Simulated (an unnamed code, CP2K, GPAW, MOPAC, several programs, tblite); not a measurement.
## What each method gives for Cd₂SO (ordering on zincblende)

An ordered 4-atom cell of Cd₂SO on the zincblende lattice (R3m), relaxed with r2SCAN in the unnamed code, was computed with several methods. Space group R3m (No. 160), trigonal; a = 3.842 Å, c = 19.200 Å in the conventional setting, 20.46 Å³ an atom. O is surrounded by 4 Cd at 2.18–2.29 Å; S is surrounded by 4 Cd at 2.48–2.53 Å; Cd is surrounded by 3 O at 2.29 Å and 1 S at 2.53 Å; Cd is surrounded by 1 O at 2.18 Å and 3 S at 2.48 Å. No spin polarisation. The prototype was imposed, so other structures may be more stable.

```yaml
crystal:
  lattice:
    - [1.92123, 1.10922, 6.39988]
    - [-1.92123, 1.10922, 6.39988]
    - [0.00000, -2.21844, 6.39988]
  atoms:
    - { symbol: O, position: [0.99888, 0.99888, 0.99888] }
    - { symbol: S, position: [0.50350, 0.50350, 0.50350] }
    - { symbol: Cd, position: [0.63512, 0.63512, 0.63512] }
    - { symbol: Cd, position: [0.11250, 0.11250, 0.11250] }
```

Gaps and times are for a single point on this cell; volume and bulk modulus come from each method's own relaxation or energy curve at fixed shape, which is too stiff where a cell has free coordinates or axes. Times are rough, from shared hosts (Arm Neoverse N1), and each method has its own mesh and cell size. A double dagger marks a value from a curve with shape and coordinates held. PM6 (MOPAC), PM7 (MOPAC), GFN1-xTB (tblite), GFN2-xTB (tblite) treat a cluster of cells at its zone centre, which samples few k points: where these miss a band edge, the gap comes out too large for that reason alone. Gaps from k meshes are read at a limited set of points (mesh, symmetry points, PBE's band edges), so each method's own least gap may be somewhat smaller. xTB and the PM methods were fitted mostly to molecules, and can miss a solid's gap by electronvolts. Minimal bases can be far off for gaps. d marks a direct gap, i an indirect one (no mark: not told apart), a dash a value that wasn't computed or didn't pass its checks.

```
                              method              kind      gap (eV)  own volume (Å³/atom)  bulk modulus (GPa)  atoms computed  processor time
light PBE (260 eV and a coarse mesh)  light plane-wave             0                     –                   –               4           4.9 s
                   GFN1-xTB (tblite)     tight binding             0                     –                   –             108               –
                         PM6 (MOPAC)    semi-empirical          1.85                     –                   –             108               –
                   GFN2-xTB (tblite)     tight binding             0                22.08‡                 32‡             108               –
                         PM7 (MOPAC)    semi-empirical          6.02                21.39‡                151‡             108               –
                                 PBE         semilocal  overlap 0.01                 21.14                 69‡               4            35 s
                      PBE/SZV (CP2K)       small basis  overlap 0.02                21.41‡                 80‡               4               –
              PBE/single zeta (GPAW)       small basis        0.13 d                     –                   –               4               –
                              r2SCAN         semilocal             0                 20.46                 79‡               4            72 s
                     PBE/DZVP (CP2K)       small basis  overlap 0.01                21.49‡                 66‡               4               –
```

Volumes against r2SCAN's: PBE +3.3 %.

With PBE and r2SCAN the bands overlap or touch, or nearly. Semilocal functionals can close a real gap, so this doesn't show a metal; small gaps of other methods may in turn close between the points read or with spin-orbit coupling, and the solid may be a semimetal.

The runs are scalar-relativistic, without spin-orbit coupling.
